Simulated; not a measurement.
All numbers below come from DFT PBE, scalar-relativistic, plane waves, PAW. Settings: cutoff 420 eV, Γ-centred meshes spaced at most about 0.3 Å⁻¹ (2π included), Gaussian smearing. No spin polarisation.

These are static total energies at zero pressure.

Two relaxed structures of AlB₂N₃:

1.

```
CELL_PARAMETERS angstrom
2.32031 -3.96745 0.00000
2.32031 3.96745 0.00000
-1.27656 0.00000 2.97487
ATOMIC_POSITIONS crystal
Al 0.73290 0.73290 0.18949
B 0.32612 0.98488 0.95925
B 0.98488 0.32612 0.95925
N 0.66840 0.29232 0.01843
N 0.99268 0.99268 0.84704
N 0.29232 0.66840 0.01843
```

2.

```
CELL_PARAMETERS angstrom
4.65462 0.00000 0.00000
-2.32714 4.03123 0.00000
-0.37783 -1.89109 7.26805
ATOMIC_POSITIONS crystal
Al 0.14021 0.14560 0.88254
Al 0.55641 0.02106 0.61745
B 0.18639 0.32747 0.54591
B 0.81539 0.51943 0.95396
B 0.47540 0.83923 0.95419
B 0.84609 0.64716 0.54596
N 0.53045 0.56363 0.96567
N 0.89364 0.36027 0.53347
N 0.51509 0.60304 0.53443
N 0.15179 0.80630 0.96643
N 0.74055 0.15181 0.89542
N 0.14840 0.01479 0.60457
```

**Question.** Which would you expect to be lower, and how large is the difference?

**Answer.** Cell 1 is lower, by 31 meV/atom. Cell 1 has space group Cm (No. 8), 9.1 Å³/atom and a gap of 3.23 eV on its mesh; cell 2 has space group P1 (No. 1), 11.4 Å³/atom and a gap of 3.04 eV. Counting N atoms around Al and B (those within 1.25 times the shortest such distance or 1.15 times the sum of covalent radii; a plus sign parts nearer from farther groups), cell 1 has Al 4, B 3 and cell 2 has Al 3+1, B 3. In cell 1, Al is surrounded by 4 N at 1.84–1.99 Å; around B lie 3 N at 1.44–1.52 Å; around N on a site of symmetry 1 lie 2 B at 1.44–1.45 Å and 1 Al at 1.84 Å; 1 more site not described. In cell 2, Al on its first site is surrounded by 3 N at 1.83–1.88 Å and 1 N at 2.07 Å; B on its first site has 3 N at 1.44–1.53 Å; around N on its first site lie 2 B at 1.44 Å and 1 Al at 1.83 Å; 9 more sites not described. Origin: cell 1, invented; cell 2, invented, then shaken at random and relaxed again. Shaken at random and relaxed again, cell 1 came back.

No dispersion correction is applied, so the spacing and binding between layers, chains or molecules are poorly described (P1), and this can change margins and order among such cells. Kohn–Sham gaps at this level usually fall short of measured ones. Cells without such a test can be saddle points.
